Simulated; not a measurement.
LaBi: settings compared

The input file (plane waves):

```yaml
crystal:
  lattice:
    - [0.0, 3.29386, 3.29386]
    - [3.29386, 0.0, 3.29386]
    - [3.29386, 3.29386, 0.0]
  atoms:
    - { symbol: La, position: [0.0, 0.0, 0.0] }
    - { symbol: Bi, position: [0.5, 0.5, 0.5] }
  symmetry: { tolerance: 0.0003 }
kpoints:
  mp_grid: { grid: [5, 5, 5], shift: [0, 0, 0] }
magnetization:
  spin_polarized: false
scf:
  occupations: { method: fermi_dirac }
hamiltonian:
  pseudopotentials: { kind: paw }
  xc: r2scan
basis:
  ecutwfc: 500
output:
  forces: true
  stress: true
  eigenvalues: true
  write_density: true
  write_potential: true
  elf: true
  volumetric_format: npy
```

Launch command:

```bash
dft run input.yaml --threads 1 --pin off --max-ram 2560MiB --backend cpu --events-out ev --progress --plain --runs-dir out
```

Origin of the cell: a known structure type with other elements, at an estimated volume, so it need not be a known compound.

The smearing width isn't typed, so it takes its default of 0.1 eV.

Output of this run (shortened):

```
Pseudopotentials: kind: paw
Pseudopotential: La, paw, valence charge 11, recommended cutoff 500 eV (meta_gga), La.paw
Pseudopotential: Bi, paw, valence charge 15, recommended cutoff 500 eV (meta_gga), Bi.paw
Functional definition: r2SCAN
  exchange = r2scan_x(k0 = k0, k1 = k1, a1 = a1)
  correlation = r2scan_c
Crystal: 2 atoms, lattice volume = 71.474 Å³
Basis set: ecut = 500 eV, 1837 PW (Γ), exchange–correlation on 144×144×144 points (64 copies of the dense FFT grid, shifted against one another)
Bands: 17, of which v1, the nominal top of the filled ones, is band 13 counted from 1 (12 counted from 0)
Symmetry: 48 space group operations
Space group: Fm-3m (ITA 225), of the structure as read, at distance tolerance 1.2e-3 Å
[… 7 lines left out …]
Initial density: superposition of atomic densities (neutral atoms: chi_scale 0, normalization atom), corrected by the library's trained network
Functional: x = r2scan, c = r2scan; τ floored in thin density (d = 2e-4 eV/Å³)
SCF iter   1: F=—  HF=-18678.314432 eV  Δρ=8.30e-3  dr2=1.08e-1  dr2_τ=5.76e-3
SCF iter   2: F=—  HF=-18678.341514 eV  Δρ=4.52e-3  dr2=3.63e-2  dr2_τ=6.12e-4
SCF iter   3: F=—  HF=-18678.333529 eV  Δρ=1.20e-3  dr2=2.71e-3  dr2_τ=1.04e-4
SCF iter   4: F=—  HF=-18678.332774 eV  Δρ=2.96e-4  dr2=4.94e-5  dr2_τ=1.41e-6
SCF iter   5: F=—  HF=-18678.332765 eV  Δρ=8.55e-5  dr2=4.22e-6  dr2_τ=2.97e-7
SCF iter   6: F=—  HF=-18678.332767 eV  Δρ=2.61e-5  dr2=7.63e-7  dr2_τ=1.99e-8
SCF iter   7: F=-18678.332767 eV  HF=-18678.332767 eV  Δρ=2.37e-6  dr2=4.37e-9  dr2_τ=9.58e-10
SCF 1 converged in 7 iterations: F = -18678.332767 eV  dr2 = 4.37e-9
SCF converged after 7 iterations
Free energy (F): -18678.332767 eV
Harris-Foulkes:  -18678.332767 eV  (|F-HF|=3.78e-10)
Internal energy: -18678.320155 eV  (E = F + TS)
E sigma→0 (E₀):  -18678.326461 eV
Entropy (-TS):   -0.012612 eV (-6.306 meV/atom)
Fermi energy:    10.186942 eV
--- Per-component energies (eV) ---
  E_band       = -160.224530
  E_kinetic    = 494.940817
  E_local      = -1949.317952  (includes V_loc(G=0)·N_el)
  E_nonlocal   = 652.607115
  E_hartree    = 649.318342
  E_xc         = -272.492567
  E_vxc        = -315.923768  (∫ρ·V_xc dr)
  E_paw        = -16127.533979  (= ΣΔE_a)
  E_vpaw       = -359.946863  (= ΣTr[D̂ρ^β])
  E_aug_tail   = -0.000275  (compensation charges beyond the density's cutoff)
  E_vtau       = 18.777557  (kinetic-family band-sum trace: ∫τ·v_τ [+ j·A + Jᵃ·Aᵃ] dr)
  E_ewald      = -2126.785715
  E_core_change = 0.944060  (= ΣΔE_core)
  E_smearing   = -0.012612  (= −TS)
  Σ components = -18678.332767   (vs F -18678.332767, Δ=0.00e0)
--- Forces (eV/Å), atoms counted from 1 ---
  atom   1  La    -0.000000     0.000000    -0.000000
  atom   2  Bi     0.000000     0.000000     0.000000
  max |Σ_I F_I| component: 0.0 eV/Å
--- Stress (GPa, compression-positive) ---
        1.859451       0.000000       0.000000
       -0.000000       1.859451      -0.000000
        0.000000       0.000000       1.859451
  P = ⅓ Tr σ = 1.8595 GPa (18.595 kbar)
```

The same input was run again with these changes:

1. `basis.ecutwfc` 500 → "29.4 Ry"
2. `scf.initial_density.chi_scale` default → 0.1
3. `scf.mixing.preconditioner` default → ldos
4. `scf.occupations` { method: fermi_dirac } → default; `scf.max_iter` default → 75

```csv
run,end,SCF iterations,P (GPa),max force component (eV/Å),gap on mesh (eV),moment (μB),ΔE(σ→0) (meV/atom)
base,converged,7,1.86,0.000,none,–,0
1,converged,7,1.86,0.000,none,–,2.57
2,converged,8,1.86,0.000,none,–,0.00
3,converged,6,1.86,0.000,none,–,0.00
4,input refused,0,–,–,–,–,–
```

Energies are compared only where functional, datasets, charge and starting cell are the same.

Caveats of the base run: no spin-orbit coupling, though heavy elements are present; the k mesh is coarse if the cell is a metal.

Run 1: the cutoff lies below the datasets' advice.

The base run took 2.5 s on 1 thread of Intel(R) Xeon(R) 6975P-C (Granite Rapids), on a shared host, peak memory 0.59 GiB, from the program's own first density.
